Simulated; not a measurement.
Method: PBEsol, scalar-relativistic; collinear spin; PAW, 420 eV, 12×12×12 k-mesh, Gaussian smearing of 0.05 eV. The datasets are the program's generated set soft_2.

A crystal of composition CoXO2, relaxed at this level of theory, gives this pattern between 10° and 80°.

Cu Kα1 powder pattern (kinematic, no thermal factors).
```
2θ (°)  relative intensity
 14.46                   9
 29.15                  56
 36.81                  19
 37.80                 100
 41.59                  49
 44.26                   1
 44.35                   4
 50.82                   5
 54.62                  41
 60.43                   6
 63.10                  23
 65.63                  23
 67.61                   1
 67.76                   1
 73.39                  22
 77.69                   2
 78.31                  10
```

Problem. Which lattice and cell does the pattern come from?

Solution. Trigonal, space group R-3m (No. 166), a = 2.843 Å, b = 2.843 Å, c = 18.367 Å, α = 90.00°, β = 90.00°, γ = 120.00°. The line positions fix the lattice at most, not the space group, and lines under 1 % of the strongest aren't listed; this is the group of the computed cell.

The calculation on CoXO2, where X is one element, gave:

```yaml
Band_gap: 0.27 eV
Smallest_direct_gap: 0.52 eV
Magnetic_state: non-magnetic (the starting moments died out)
Site_spin_moments: none
Formation_energy_from_the_elements_0_K_uncorrected: -0.83 eV/atom
```

Sites: X on 3a, Co on 3b, O on 6c.

Problem. Which element is X?
A. Rh
B. Cd
C. In
D. Ag

Solution. D. X is Ag, so the compound is CoAgO2.

This is a trial structure made by placing the elements on a prototype's sites, so it needn't be the stable form.

The starting moments died out; a magnetic state reached from other starts isn't excluded.

The run behind this (4 atoms in its input, 2 SCF iterations) took 30 s of wall time on 4 threads (processor not recorded). The program was a development build.
